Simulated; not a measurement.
# CuO: equation of state with PBE

CuO:

```
CELL_PARAMETERS angstrom
3.42205 0.00000 0.00000
0.00000 3.42205 0.00000
0.00000 0.00000 4.26046
ATOMIC_POSITIONS crystal
Cu 0.00000 0.50000 0.00000
Cu 0.50000 0.00000 0.50000
O 0.00000 0.00000 0.25000
O 0.00000 0.00000 0.75000
```

Measurements of this composition are mostly on another form, of space group No. 15.

```yaml
Program: an electronic-structure code
Task: equation of state
Functional: PBE
Potentials_or_basis: built-in PAW
Cutoff: 420 eV
Density_cutoff: 1680 eV
k_mesh: 8 × 8 × 6
Occupations: fermi-dirac, width 0.05 eV
Spin: no spin polarisation
```

- Equilibrium volume: 12.19 Å³/atom
- Bulk modulus at fixed shape and positions: 126 GPa
- Pressure derivative of the bulk modulus: 4.7

Energy against volume, from the lowest point:
| volume (Å³/atom) | energy (meV/atom) |
| --- | --- |
| 11.725 | 7.36 |
| 11.974 | 1.47 |
| 12.224 | 0.00 |
| 12.473 | 2.50 |
| 12.722 | 8.55 |
| 12.972 | 17.64 |
| 13.221 | 29.60 |

All runs of the series together: 34 s on 2 threads of AMD EPYC (Zen 3), with other jobs on the host.

Caveat: the cell was scaled at fixed shape and fractional positions, which overstates the stiffness of a crystal with free parameters, most of all of layers and chains; the run has no spin polarisation.
